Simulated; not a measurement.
**Is this Hf2S structure a true minimum?**

It was reached by relaxing an invented guess, and it needn't be the stable form of this composition.

Level of theory: DFT PBE, scalar-relativistic, plane waves, PAW. Settings: cutoff 420 eV, Γ-centred mesh 12×12×4 on the computed 6-atom cell, Gaussian smearing of 0.10 eV; no spin polarisation.

The cell below (6 atoms, space group P6_3/mmc (No. 194)) is relaxed within its symmetry.

```
CELL_PARAMETERS angstrom
3.38783 0.00000 0.00000
-1.69392 2.93395 0.00000
0.00000 0.00000 11.80511
ATOMIC_POSITIONS crystal
Hf 0.33333 0.66667 0.39938
Hf 0.33333 0.66667 0.10062
Hf 0.66667 0.33333 0.89938
Hf 0.66667 0.33333 0.60062
S 0.00000 0.00000 0.25000
S 0.00000 0.00000 0.75000
```

For the test a repeat of it with 12 atoms (edges 3.39, 5.87, 11.81 Å) was strained at random (σ = 1.5 % a component), the atoms were moved at random (σ = 0.05 Å), and all was relaxed again on a coarse 6×4×2 mesh (in the run’s order of axes) with 0.20 eV smearing, with no symmetry imposed.

These runs have no spin–orbit coupling, which can matter for Hf.

Question: Is the structure stable against such a distortion?

Answer: It returns, within 1 meV/atom of the unmoved cell on that mesh and with the same symmetry when read at 0.1 Å (Cmcm at 0.01 Å, so small strains and shifts remain). No instability shows in this cell; modes of other wave vectors, which need another repeat, aren't tested.

Wall-clock times, where recorded: PBE single point (12 atoms), 41 s; PBE cell relaxation (2 runs, 6 to 12 atoms), 2.9 to 13 min each. They ran on one thread of Arm Neoverse V1. Launch command: `dft run input.yaml --threads 1 --pin off --max-ram 2560MiB --backend cpu --events-out ev --progress --plain --runs-dir out`. This isn't a like-for-like benchmark. The hosts were shared, and the program was a development build.
